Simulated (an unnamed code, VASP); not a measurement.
## BN in VASP and in the unnamed code

```
CELL_PARAMETERS angstrom
0.00000 2.15443 2.15443
2.15443 0.00000 2.15443
2.15443 2.15443 0.00000
ATOMIC_POSITIONS crystal
B 0.00000 0.00000 0.00000
N 0.25000 0.25000 0.25000
```

Alike in both runs: task relaxation of cell and atoms; functional LDA; k mesh 13 × 13 × 13; occupations fermi-dirac, width 0.02 eV; no spin polarisation.

|  | VASP | unnamed code |
| --- | --- | --- |
| version | VASP 6.6.1 | unnamed code |
| potentials or method | VASP PAW LDA potentials, release 64 (B, N) | PAW with the unnamed code's default frozen-core files, scalar-relativistic |
| plane-wave cutoff (eV) | 600 | 420 |
| valence electrons in the cell | 8 | 8 |

The unnamed code gave:

| Quantity | Value |
| --- | --- |
| gap on the k mesh at the Fermi level, each at its own relaxed structure (eV) | 4.47 |
| relaxed volume (Å³/atom) | 5.74 |
| relaxed cell length with the largest relative difference (Å) | 2.532 |
| energy change over the relaxation (meV/atom) | -1613 |

Which values does VASP return?

gap on the k mesh at the Fermi level, each at its own relaxed structure (eV): 4.45; relaxed volume (Å³/atom): 5.75; relaxed cell length with the largest relative difference (Å): 2.534; energy change over the relaxation (meV/atom): -1608.

Caveats: the volume moved by over 15 % (VASP); an odd mesh through Γ misses points on the zone boundary, where band edges often lie.

Run times:

|  | VASP | unnamed code |
| --- | --- | --- |
| wall time | not given | 7.6 s |
| run on | 1 core | 2 threads |
| processor | AMD EPYC 9R45 (Zen 5) | Arm Neoverse V1 |
| launch command | `mpirun -np 1 vasp_std > vasp.out` | `dft run input.yaml --threads 2 --pin off --max-ram 4096MiB --backend cpu --events-out ev --progress --plain --runs-dir out` |

Each time is that of a single run on a host shared with other jobs, which can slow it. The unnamed code's time covers its whole relaxation, of 10 steps. The unnamed code was a development build.
